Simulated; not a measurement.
input.yaml

```yaml
crystal:
  lattice:
    - [3.0509951633, 0.0, 0.0]
    - [-1.5254975816, 2.6422393183, 0.0]
    - [0.0, 0.0, 4.9050547928]
  atoms:
    - { symbol: Zr, position: [0.3333333333, 0.6666666667, 0.25] }
    - { symbol: Zr, position: [0.6666666667, 0.3333333333, 0.75] }
hamiltonian:
  xc: pbesol
  pseudopotentials:
    kind: paw
    paw:
      Zr: "pseudopotentials/Zr.paw"
basis:
  ecutwfc: 420
  fft_grid_basis: typed
kpoints:
  mp_grid: { grid: [19, 19, 10], shift: [0, 0, 0] }
magnetization:
  spin_polarized: false
scf:
  occupations: { method: fermi_dirac, width: 0.1 }
output:
  stress: true
```

Output

```
Warning: the record states the generating functional pbe (its physics header spells it `PBE`), which answers neither for hamiltonian.xc's functional nor for the pbesol family's — results may be inconsistent (PPs are generated against a specific XC)
Engine: dft, x86_64-unknown-linux-gnu
Pseudopotentials: kind: paw
Pseudopotential: Zr, paw, valence charge 12, recommended cutoff 420 eV (normal) 
Functional definition: PBEsol
  exchange = pbesol_x
  correlation = pbesol_c
Crystal: 2 atoms, lattice volume = 39.542 Å³
Basis set: ecut = 420 eV, 773 PW (Γ)
Bands: 16, of which v1, the nominal top of the filled ones, is band 12 counted from 1 (11 counted from 0)
Symmetry: 24 space group operations
Space group: P63/mmc (ITA 194), of the structure as read, at distance tolerance 3.4e-5 Å
k-points: 240 of 3610
Non-local potential: Zr, projectors of the file, l = 0: 3, l = 1: 2, l = 2: 2, l = 3: 2
PAW form: soft (Blöchl's): semilocal exchange-correlation on the pseudo side does not see the compensation charge
PAW frozen core: Zr, regenerated for the run's functional, and the local potential with it (the file was generated under x = pbe(κ = 0.804, μ = 0.2195149727645171), c = pbe(β = 0.06672455060314922))
PAW one-centre angular grid: Zr, 590 points (default); XC on 64 Gauss nodes
Initial density: superposition of atomic densities (neutral atoms: chi_scale 0, normalization atom), corrected by the library's trained network
Initial wavefunctions: pseudopotential atomic-orbital guess
Functional: x = pbesol(κ = 0.804, μ = 0.12345679012345678), c = pbesol(β = 0.046)
SCF iter   1: F=—  HF=-8257.067062 eV  |F-HF|=—  |Δ(HF+E_count)|=         —  Δρ=4.06e-3  dr2=3.00e-3  ethr=1.77e-3  ⟨swp⟩=4.9  Hψ=16383  notcnv=0
SCF iter   2: F=—  HF=-8257.066305 eV  |F-HF|=—  |Δ(HF+E_count)|=   7.56e-4  Δρ=2.36e-3  dr2=1.01e-3  ethr=1.25e-5  ⟨swp⟩=2.5  Hψ=7835  notcnv=0
SCF iter   3: F=—  HF=-8257.066241 eV  |F-HF|=—  |Δ(HF+E_count)|=   6.44e-5  Δρ=3.78e-4  dr2=4.93e-5  ethr=4.21e-6  ⟨swp⟩=2.2  Hψ=4585  notcnv=0
SCF iter   4: F=—  HF=-8257.066221 eV  |F-HF|=—  |Δ(HF+E_count)|=   2.03e-5  Δρ=1.19e-4  dr2=2.45e-6  ethr=2.05e-7  ⟨swp⟩=2.3  Hψ=6333  notcnv=0
SCF iter   5: F=—  HF=-8257.066220 eV  |F-HF|=—  |Δ(HF+E_count)|=   6.94e-7  Δρ=2.79e-5  dr2=2.03e-7  ethr=1.02e-8  ⟨swp⟩=2.0  Hψ=6767  notcnv=0
SCF iter   6: F=-8257.066220 eV  HF=-8257.066220 eV  |F-HF|=1.68e-8  |Δ(HF+E_count)|=   8.02e-8  Δρ=9.61e-6  dr2=2.26e-8  ethr=4.17e-10  ⟨swp⟩=3.6  Hψ=11007  notcnv=0
SCF 1 converged in 6 iterations: F = -8257.066220 eV  dr2 = 2.26e-8
SCF converged after 6 iterations
Free energy (F): -8257.066220 eV
Harris-Foulkes:  -8257.066220 eV  (|F-HF|=1.68e-8)
Internal energy: -8257.003043 eV  (E = F + TS)
E sigma→0 (E₀):  -8257.034631 eV
Entropy (-TS):   -0.063177 eV (-31.589 meV/atom)
Fermi energy:    16.683040 eV
--- Per-component energies (eV) ---
  E_band       = -123.934221
  E_kinetic    = 675.203619
  E_local      = -1101.580917  (includes V_loc(G=0)·N_el)
  E_nonlocal   = 166.099197
  E_hartree    = 342.912871
  E_xc         = -323.971891
  E_vxc        = -384.788783  (∫ρ·V_xc dr)
  E_paw        = -5801.323214  (= ΣΔE_a)
  E_vpaw       = -164.688502  (= ΣTr[D̂ρ^β])
  E_aug_tail   = 0.000047  (compensation charges beyond the density's cutoff)
  E_ewald      = -2214.674195
  E_core_change = 0.331441  (= ΣΔE_core)
  E_smearing   = -0.063177  (= −TS)
  E_closure    = -0.000000  (closes the sum)
  Σ components = -8257.066220   (vs F -8257.066220, Δ=0.00e0)
--- Stress (GPa, compression-positive) ---
       14.730904      -0.000000       0.000000
       -0.000000      14.730904       0.000000
        0.000000       0.000000      17.065408
  P = ⅓ Tr σ = 15.5091 GPa (155.091 kbar)
```

Time and hardware: a run of the PBEsol equation of state behind this (2 atoms in its input) took 1.4 s (wall time) on 4 threads (processor not recorded). The program was a development build.
